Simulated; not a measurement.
A crystal relaxed with r2SCAN has space group R3m:H (No. 160) and a = 3.340 Å, c = 32.826 Å.

| atom | site | x | y | z |
| --- | --- | --- | --- | --- |
| P | 3a | 0.6667 | 0.3333 | 0.3298 |
| P | 3a | 0.0000 | 0.0000 | 0.2506 |
| P | 3a | 0.3333 | 0.6667 | 0.1712 |
| Xx | 3a | 0.6667 | 0.3333 | 0.0827 |
| B | 3a | 0.0000 | 0.0000 | 0.3104 |
| B | 3a | 0.3333 | 0.6667 | 0.2312 |
| B | 3a | 0.6667 | 0.3333 | 0.1525 |
| B | 3a | 0.0000 | 0.0000 | 0.0549 |

The r2SCAN gap is indirect, 0.29 eV (Γ to k = (0.234, 0.234, -0.182)), below the direct gap of 1.91 eV at Γ. HSE06 gives an indirect gap of 0.74 eV, from Γ to k = (0.234, 0.234, -0.182); the least direct gap is 2.45 eV at Γ. Meshes: r2SCAN 8×8×8, HSE06 6×6×6.

**Question.** Which element is Xx?
A. Sb
B. As
C. N
D. V

**Answer.** A. Xx is Sb: an ordered 8-atom cell of B4SbP3 on the zincblende lattice (R3m). Around P lie 4 B at 1.92–2.03 Å; around P lie 4 B at 1.96–2.03 Å; around P lie 4 B at 1.97–2.02 Å; around Sb lie 4 B at 2.13–2.29 Å; around B lie 4 P at 1.96–2.03 Å; around B lie 4 P at 1.97–2.03 Å; around B lie 3 P at 2.02 Å and 1 Sb at 2.29 Å; around B lie 1 P at 1.92 Å and 3 Sb at 2.13 Å.

The calculation is spin-unpolarised, and the structure need not be a phase that has been made.

Spin-orbit coupling is left out, which matters wherever the heavy atoms make up the band edges.

Where an edge lies off the special points, it is a point of the mesh or the k point where a search put PBE's edge or least direct gap, reused for the other functionals, whose own edges may lie a little apart.

Coordinates of k points refer to the reciprocal vectors of the primitive cell of the runs.

Time and hardware: 6 timed runs behind this (inputs of 8 atoms) took 6.9 s to 4.2 min of wall time each (median 42 s), on 4 threads of Arm Neoverse V2. For example: PBE band structure, 6.9 s; r2SCAN single point, 14 s; PBE relaxation, 41 s; r2SCAN relaxation, 43 s; HSE06 single point, 4.2 min. The times give a sense of scale, and aren't a controlled comparison. The hosts were shared, so the times are rough. The program was a development build.
